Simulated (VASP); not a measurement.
Wanted: the native input for a VASP 6.6.1 run.

* Task: relaxation of the atoms
* Functional: PBE
* Potentials or basis: VASP PAW PBE potentials, release 64 (Na_pv, F)
* Cutoff: 520 eV
* k mesh: 8 × 8 × 1
* Occupations: gaussian, width 0.03 eV
* Spin: no spin polarisation
* Dipole correction: yes
* Further INCAR settings: ALGO = Normal; EDIFF = 1e-06; IBRION = 2; EDIFFG = -0.01; NSW = 90

The structure of NaF lies in POSCAR:

```
NaF
1.0
    3.3190602400      0.0000000000      0.0000000000
    0.0000000000      3.3190602400      0.0000000000
    0.0000000000      0.0000000000     25.7346500000
Na F
6 6
Direct
    0.0000000000      0.0000000000      0.2720068100
    0.5000000000      0.5000000000      0.3632040800
    0.0000000000      0.0000000000      0.4544013600
    0.5000000000      0.5000000000      0.5455986400
    0.0000000000      0.0000000000      0.6367959200
    0.5000000000      0.5000000000      0.7279931900
    0.5000000000      0.5000000000      0.2720068100
    0.0000000000      0.0000000000      0.3632040800
    0.5000000000      0.5000000000      0.4544013600
    0.0000000000      0.0000000000      0.5455986400
    0.5000000000      0.5000000000      0.6367959200
    1.0000000000      1.0000000000      0.7279931900
```

The cell was built by a generator and needn't be a form met in nature.

These files were run (other wordings do the same):

INCAR

```
SYSTEM = NaF
PREC = Accurate
ENCUT = 520
EDIFF = 1E-6
ISMEAR = 0
SIGMA = 0.03
LREAL = .False.
LASPH = .True.
NELM = 120
ALGO = Normal
ISIF = 2
LWAVE = .False.
LCHARG = .False.
LDIPOL = .True.
IDIPOL = 3
DIPOL = 0.5 0.5 0.500
GGA = PE
IBRION = 2
NSW = 90
EDIFFG = -0.01
KPAR = 8
```

KPOINTS

```
regular mesh
0
Gamma
  8 8 1
  0 0 0
```

Potentials or basis: VASP PAW PBE potentials, release 64 (Na_pv, F).

Launch:

```sh
$ cat potpaw_PBE.64/Na_pv/POTCAR potpaw_PBE.64/F/POTCAR > POTCAR
$ mpirun -np 8 vasp_std > vasp.out
```

It gave:

* Energy gained by relaxing: 0.2 meV/atom
* Ionic steps: 5
* Largest force after relaxing: 0.006 eV/Å
* Band gap on the k mesh: 5.67 eV, direct

Wall time 2.3 min on 8 MPI ranks on Intel(R) Xeon(R) 6975P-C (Granite Rapids), on a shared host, peak memory 0.54 GiB a rank.
